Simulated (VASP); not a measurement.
# ZnS (P6_3mc) in VASP: notebook

The runs below take ZnS through single point, with revPBE+D4, PBEsol.

All numbers are computed with VASP 6.6.1; they aren't measurements. Logs are shortened: lines on timing, memory, paths and dates and some standing lists are left out, and cuts for length are marked.

**The experiment to reproduce.**

A printed reference work, monograph reports, for a bulk crystal of ZnS at 4 K: band gap 3.911 eV (direct).

The runs below are set against these values where they give the same quantity.

## 1. The cell of the first run

Symmetry: P6_3mc, No. 186, hexagonal system. Conventional cell: a = 3.795 Å, b = 3.795 Å, c = 6.229 Å, α = 90.00°, β = 90.00°, γ = 120.00°. Zn (site symmetry 3m) has 4 S at 2.33 Å within 3.1 Å. Within 3.1 Å of S (site symmetry 3m) lie 4 Zn at 2.33 Å.

## 2. Single point, revPBE+D4 (19.43 Å³/atom)

The input, INCAR:

```
SYSTEM = ZnS
PREC = Accurate
ENCUT = 500
EDIFF = 1E-6
ISMEAR = 0
SIGMA = 0.05
LREAL = .False.
LASPH = .True.
NELM = 120
ALGO = Normal
ISIF = 2
LWAVE = .False.
LCHARG = .True.
GGA = RE
IVDW = 13
LELF = .True.
LVHAR = .True.
NBANDS = 26
GGA_COMPAT = .False.
```

The input, KPOINTS:

```
Automatic mesh
0
Gamma
  8 8 4
  0 0 0
```

The input, POSCAR:

```
ZnS
1.0
    3.7954015904      0.0000000000      0.0000000000
   -1.8977007952      3.2869141948      0.0000000000
    0.0000000000      0.0000000000      6.2287999002
Zn S
2 2
Direct
    0.3333333333      0.6666666667      0.0054009070
    0.6666666667      0.3333333333      0.5054009070
    0.3333333333      0.6666666667      0.3795990930
    0.6666666667      0.3333333333      0.8795990930
```

Potentials or basis: VASP PAW PBE potentials, release 64 (Zn, S).

On the command line:

```sh
$ cat potpaw_PBE.64/Zn/POTCAR potpaw_PBE.64/S/POTCAR > POTCAR
$ mpirun -np 1 vasp_std > vasp.out
```

OUTCAR:

```text
SYSTEM = ZnS
   PREC = Accurate
   ENCUT = 500
   EDIFF = 1E-6
   ISMEAR = 0
   LREAL = .False.
   LASPH = .True.
   NELM = 120
   ISIF = 2
   GGA = RE
   IVDW = 13

 ion  position               nearest neighbor table
   1  0.333  0.667  0.005-   4 2.33   4 2.33   4 2.33   3 2.33
   2  0.667  0.333  0.505-   3 2.33   3 2.33   3 2.33   4 2.33
   3  0.333  0.667  0.380-   2 2.33   2 2.33   2 2.33   1 2.33
   4  0.667  0.333  0.880-   1 2.33   1 2.33   1 2.33   2 2.33

  LATTYP: Found a hexagonal cell.
 ALAT       =     3.7954015904
 C/A-ratio  =     1.6411438294

  Lattice vectors:

 A1 = (   3.7954015904,   0.0000000000,   0.0000000000)
 A2 = (  -1.8977007952,   3.2869141948,   0.0000000000)
 A3 = (   0.0000000000,   0.0000000000,   6.2287999002)

Analysis of symmetry for initial positions (statically):
=====================================================================
 Subroutine PRICEL returns:
 Original cell was already a primitive cell.

 Routine SETGRP: Setting up the symmetry group for a
 hexagonal supercell.

 Subroutine GETGRP returns: Found 12 space group operations
 (whereof  6 operations were pure point group operations)
 out of a pool of 24 trial point group operations.

The static configuration has the point symmetry C_3v.
 The point group associated with its full space group is C_6v.

Analysis of symmetry for dynamics (positions and initial velocities):
=====================================================================
 Subroutine PRICEL returns:
 Original cell was already a primitive cell.

 Routine SETGRP: Setting up the symmetry group for a
 hexagonal supercell.

 Subroutine GETGRP returns: Found 12 space group operations
 (whereof  6 operations were pure point group operations)
 out of a pool of 24 trial point group operations.

The dynamic configuration has the point symmetry C_3v.
 The point group associated with its full space group is C_6v.

 Subroutine INISYM returns: Found 12 space group operations
 (whereof  6 operations are pure point group operations),
 and found     1 'primitive' translations

----------------------------------------------------------------------------------------

                                     Primitive cell

  volume of cell :      77.7053

  direct lattice vectors                    reciprocal lattice vectors
     3.795401590  0.000000000  0.000000000     0.263476730  0.152118361  0.000000000
    -1.897700795  3.286914195  0.000000000     0.000000000  0.304236722  0.000000000
     0.000000000  0.000000000  6.228799900     0.000000000  0.000000000  0.160544570

  length of vectors
     3.795401590  3.795401590  6.228799900     0.304236722  0.304236722  0.160544570

  position of ions in fractional coordinates (direct lattice)
     0.333333333  0.666666667  0.005400907
     0.666666667  0.333333333  0.505400907
     0.333333333  0.666666667  0.379599093
     0.666666667  0.333333333  0.879599093

  ion indices of the primitive-cell ions
   primitive index   ion index
                 1           1
                 2           2
                 3           3
                 4           4

----------------------------------------------------------------------------------------

 KPOINTS: Automatic mesh

Automatic generation of k-mesh.
 Grid dimensions read from file:
 generate k-points for:    8    8    4

 Generating k-lattice:

  Cartesian coordinates                     Fractional coordinates (reciprocal lattice)
     0.032934591  0.019014795  0.000000000     0.125000000  0.000000000  0.000000000
     0.000000000  0.038029590  0.000000000     0.000000000  0.125000000  0.000000000
     0.000000000  0.000000000  0.040136142     0.000000000  0.000000000  0.250000000

  Length of vectors
     0.038029590  0.038029590  0.040136142

  Shift w.r.t. Gamma in fractional coordinates (k-lattice)
     0.000000000  0.000000000  0.000000000

 Subroutine IBZKPT returns following result:
 ===========================================

 Found     30 irreducible k-points:

 Following reciprocal coordinates:
            Coordinates               Weight
  0.000000  0.000000  0.000000      1.000000
  0.125000  0.000000  0.000000      6.000000
  0.250000  0.000000  0.000000      6.000000
  0.375000  0.000000  0.000000      6.000000
  0.500000  0.000000  0.000000      3.000000
  0.125000  0.125000  0.000000      6.000000
[... 16 lines left out ...]
  0.250000  0.000000  0.500000      6.000000
  0.375000  0.000000  0.500000      6.000000
 [... further k-points ...]
   k-points           NKPTS =     30   k-points in BZ     NKDIM =     30   number of bands    NBANDS=     26
   number of dos      NEDOS =    301   number of ions     NIONS =      4
   total plane-waves  NPLWV =  37632
   dimension x,y,z NGX =    28 NGY =   28 NGZ =   48
   dimension x,y,z NGXF=    56 NGYF=   56 NGZF=   96
   ions per type =               2   2
   NGX,Y,Z   is equivalent  to a cutoff of  12.26, 12.26, 12.81 a.u.
   NGXF,Y,Z  is equivalent  to a cutoff of  24.53, 24.53, 25.62 a.u.
 SYSTEM =  ZnS
   PREC   = accura    normal or accurate (medium, high low for compatibility)
   ISTART =      0    job   : 0-new  1-cont  2-samecut
   ICHARG =      2    charge: 1-file 2-atom 10-const
   ISPIN  =      1    spin polarized calculation?
   LNONCOLLINEAR =      F non collinear calculations
   LSORBIT =      F    spin-orbit coupling
   LASPH  =      T    aspherical Exc in radial PAW
   ENCUT  =  500.0 eV  36.75 Ry    6.06 a.u.   6.92  6.92 11.36*2*pi/ulx,y,z
   NELM   =    120;   NELMIN=  2; NELMDL= -5     # of ELM steps
   EDIFF  = 0.1E-05   stopping-criterion for ELM
   LREAL  =      F    real-space projection
[... 7 lines left out ...]
   TEBEG  =    0.0;   TEEND  =   0.0 temperature during run
   PSTRESS=    0.0 pullay stress
   NELECT =      36.0000    total number of electrons
   NUPDOWN=      -1.0000    fix difference up-down
   EMIN   =  10.00;   EMAX   =-10.00  energy-range for DOS
   EFERMI =   0.00;   METHOD = LEGACY
   ISMEAR =     0;   SIGMA  =   0.05  broadening in eV -4-tet -1-fermi 0-gaus
   EFERMI_NEDOS =   21; number of points for ismear=-14 and -15
   IALGO  =     38    algorithm
   IMIX   =      4    mixing-type and parameters
     AMIX     =   0.40;   BMIX     =  1.00
     AMIX_MAG =   1.60;   BMIX_MAG =  1.00
  volume/ion in A,a.u.               =      19.43       131.10
  Fermi-wavevector in a.u.,A,eV,Ry     =   1.266754  2.393817 21.832791  1.604665
  Thomas-Fermi vector in A             =   2.399938
   LORBIT       =      0    0 simple, 1 ext, 2 COOP (PROOUT), +10 PAW based schemes
   GGA     = RE    functional components
   LHFCALC =     F    Hartree Fock is set to
   AEXX    =    0.0000 exact exchange contribution
   IVDW    =    13    specifies the selected vdW correction
   LEPSILON=     F    determine dielectric tensor
   LRPA    =     F    only Hartree local field effects (RPA)
 non-spin polarized calculation
 Gauss-broadening in eV      SIGMA  =   0.05
  energy-cutoff  :      500.00
  volume of cell :       77.71
 maximum number of plane-waves:      1996
 NGX is ok and might be reduce to    28

 number of electron      35.9999998 magnetization

 Free energy of the ion-electron system (eV)
  ---------------------------------------------------
  ext. energy  EPLUGINS =         0.00000000
  ---------------------------------------------------
  free energy    TOTEN  =       -12.48078722 eV

  energy without entropy =      -12.48078722  energy(sigma->0) =      -12.48078722

 E-fermi :   2.5773     XC(G=0):  -9.5367

 val. band max:        2.3535286178   @ k =   0.0000   0.0000   0.0000
 cond. band min:       4.7299506415   @ k =   0.0000   0.0000   0.0000
 fundamental gap:      2.3764220237
 Fermi energy:         2.5772997675

 k-point     1 :       0.0000    0.0000    0.0000
  band No.  band energies     occupation
      1     -10.9106      2.00000
      2      -9.9601      2.00000
      3      -4.0213      2.00000
      4      -4.0063      2.00000
      5      -4.0063      2.00000
      6      -3.9212      2.00000
[... 18 lines left out ...]
     25      10.0816      0.00000
     26      11.8150      0.00000

 k-point     2 :       0.1250    0.0000    0.0000
  band No.  band energies     occupation
      1     -10.8041      2.00000
      2      -9.9008      2.00000
      3      -4.0178      2.00000
      4      -3.9959      2.00000
      5      -3.9852      2.00000
      6      -3.9095      2.00000
[... 18 lines left out ...]
     25      10.5592      0.00000
     26      11.0994      0.00000

 k-point     3 :       0.2500    0.0000    0.0000
  band No.  band energies     occupation
      1     -10.5185      2.00000
      2      -9.7626      2.00000
      3      -4.0227      2.00000
      4      -3.9558      2.00000
      5      -3.9408      2.00000
      6      -3.8496      2.00000
[... 18 lines left out ...]
     25      10.9627      0.00000
     26      11.3039      0.00000

 k-point     4 :       0.3750    0.0000    0.0000
  band No.  band energies     occupation
      1     -10.1652      2.00000
      2      -9.6530      2.00000
      3      -4.0069      2.00000
      4      -3.9088      2.00000
      5      -3.8938      2.00000
      6      -3.7302      2.00000
[... 18 lines left out ...]
     25      11.3173      0.00000
     26      12.8455      0.00000
[... 496 lines left out ...]
      1     -10.3886      2.00000
      2     -10.3886      2.00000
      3      -4.0143      2.00000
      4      -4.0143      2.00000
      5      -3.9450      2.00000
      6      -3.9450      2.00000
[... 18 lines left out ...]
     25       9.7312      0.00000
     26       9.7312      0.00000

 k-point    23 :       0.2500    0.0000    0.5000
  band No.  band energies     occupation
      1     -10.1611      2.00000
      2     -10.1611      2.00000
      3      -4.0245      2.00000
      4      -4.0245      2.00000
      5      -3.8815      2.00000
      6      -3.8815      2.00000
[... 18 lines left out ...]
     25      10.4784      0.00000
     26      10.4784      0.00000

 k-point    24 :       0.3750    0.0000    0.5000
  band No.  band energies     occupation
      1      -9.9098      2.00000
      2      -9.9098      2.00000
      3      -4.0176      2.00000
      4      -4.0176      2.00000
      5      -3.8223      2.00000
      6      -3.8223      2.00000
[... 18 lines left out ...]
     25      11.3415      0.00000
     26      11.3415      0.00000

 [... further k-points ...]

------------------------ aborting loop because EDIFF is reached ----------------------------------------

  DFT-D4 for vdW energy calculation

  Edisp (eV):   -2.25835

  FORCE on cell =-STRESS in cart. coord.  units (eV):
  Direction    XX          YY          ZZ          XY          YZ          ZX
  --------------------------------------------------------------------------------------
  -------------------------------------------------------------------------------------
  Total      -0.28335    -0.28335    -0.26453     0.00000     0.00000     0.00000
  in kB      -5.84237    -5.84237    -5.45419     0.00000     0.00000     0.00000
  external pressure =       -5.71 kB  Pullay stress =        0.00 kB

 VOLUME and BASIS-vectors are now :
 -----------------------------------------------------------------------------
  energy-cutoff  :      500.00
  volume of cell :       77.71
      direct lattice vectors                 reciprocal lattice vectors
     3.795401590  0.000000000  0.000000000     0.263476730  0.152118361  0.000000000
    -1.897700795  3.286914195  0.000000000     0.000000000  0.304236722  0.000000000
     0.000000000  0.000000000  6.228799900     0.000000000  0.000000000  0.160544570

 POSITION                                       TOTAL-FORCE (eV/Angst)
 -----------------------------------------------------------------------------------
     -0.00000      2.19128      0.03364        -0.000000      0.000000      0.009776
      1.89770      1.09564      3.14804         0.000000      0.000000      0.009776
     -0.00000      2.19128      2.36445        -0.000000     -0.000000     -0.009776
      1.89770      1.09564      5.47885        -0.000000      0.000000     -0.009776
 -----------------------------------------------------------------------------------
    total drift:                               -0.000000     -0.000000     -0.000632

  FREE ENERGIE OF THE ION-ELECTRON SYSTEM (eV)
  ---------------------------------------------------
  free  energy   TOTEN  =       -14.7391336734 eV

  energy  without entropy=      -14.7391336734  energy(sigma->0) =      -14.73913367
```

Run time: 84 s. Hardware: 1 thread of Intel Xeon 8259CL, shared host; peak memory 0.21 GiB.

What came out:

```
Free energy                : -14.7391 eV
Pressure                   : -0.6 GPa
Largest force              : 0.010 eV/Å
Band gap on the k mesh     : 2.38 eV
Dispersion energy per atom : -0.565 eV
```

Forces on the atoms (eV/Å):
```
Zn   0.000  0.000  0.010
Zn   0.000  0.000  0.010
S    0.000  0.000 -0.010
S    0.000  0.000 -0.010
```

Levels at points of the mesh, in eV from the valence-band top:
| k point | band 14 | band 15 | band 16 | band 17 | band 18 | band 19 | band 20 | band 21 | band 22 | band 23 |
| --- | --- | --- | --- | --- | --- | --- | --- | --- | --- | --- |
| (0.00, 0.00, 0.00) | -0.91 | -0.91 | -0.08 | 0.00 | 0.00 | 2.38 | 3.21 | 6.35 | 6.35 | 6.60 |
| (0.50, 0.00, 0.00) | -4.13 | -3.30 | -2.27 | -1.70 | -0.90 | 3.75 | 4.35 | 5.19 | 6.94 | 7.51 |
| (0.00, 0.00, 0.50) | -2.87 | -0.47 | -0.47 | -0.47 | -0.47 | 3.69 | 3.69 | 6.80 | 6.80 | 6.80 |
| (0.50, 0.00, 0.50) | -4.88 | -1.65 | -1.65 | -1.63 | -1.63 | 3.64 | 3.64 | 5.28 | 5.28 | 8.87 |

Caveat: the PAW data sets were made with another functional, which shifts forces and pressure a little.

## 3. Single point, PBEsol (19.41 Å³/atom)

The input, INCAR:

```
SYSTEM = ZnS
PREC = Accurate ; ENCUT = 500
EDIFF = 1E-6 ; ISMEAR = 0
SIGMA = 0.05 ; LREAL = .False.
LASPH = .True. ; NELM = 120
ALGO = Normal ; ISIF = 2
LWAVE = .False. ; LCHARG = .True.
GGA = PS ; LELF = .True.
LVHAR = .True. ; NBANDS = 26
GGA_COMPAT = .False.
```

KPOINTS is that of step 2.

The input, POSCAR:

```
ZnS
1.0
    3.7944289827      0.0000000000      0.0000000000
   -1.8972144914      3.2860718919      0.0000000000
    0.0000000000      0.0000000000      6.2272037112
Zn S
2 2
Direct
    0.3333333333      0.6666666667      0.0054009070
    0.6666666667      0.3333333333      0.5054009070
    0.3333333333      0.6666666667      0.3795990930
    0.6666666667      0.3333333333      0.8795990930
```

Potentials or basis: VASP PAW PBE potentials, release 64 (Zn, S).

On the command line:

```sh
$ cat potpaw_PBE.64/Zn/POTCAR potpaw_PBE.64/S/POTCAR > POTCAR
$ mpirun -np 1 vasp_std > vasp.out
```

Wall time 81 s (1 thread of Intel Xeon 8259CL, shared host); peak memory 0.21 GiB.

The run converged. Its results:

| Item | Value |
| --- | --- |
| Free energy | -15.1660 eV |
| Pressure | -0.6 GPa |
| Band gap on the k mesh | 2.12 eV |

Levels at points of the mesh, in eV from the valence-band top:
```tsv
k point	band 15	band 16	band 17	band 18	band 19	band 20	band 21	band 22
(0.00, 0.00, 0.00)	-0.92	-0.09	0.00	0.00	2.12	3.01	6.21	6.21
(0.50, 0.00, 0.00)	-3.39	-2.31	-1.76	-0.91	3.52	4.18	4.97	6.81
(0.00, 0.00, 0.50)	-0.48	-0.48	-0.48	-0.48	3.48	3.48	6.68	6.68
(0.50, 0.00, 0.50)	-1.69	-1.69	-1.67	-1.67	3.41	3.41	5.10	5.10
```

Caveat: the PAW data sets were made with another functional, which shifts forces and pressure a little.

## 4. Against experiment

Step 2. Measured gap of ZnS: 3.911 eV (direct; 4 K; a printed reference work, monograph). This calculation gives 2.38 eV (-1.53 eV). The value is that of revPBE+D4, without temperature or zero-point motion. Semilocal functionals fall short of measured gaps as a rule.

Step 3. Against the measured gap of ZnS, 3.911 eV (direct; 4 K; a printed reference work, monograph), the calculated 2.12 eV is off by -1.79 eV. The value is that of PBEsol, without temperature or zero-point motion. Semilocal functionals fall short of measured gaps as a rule.
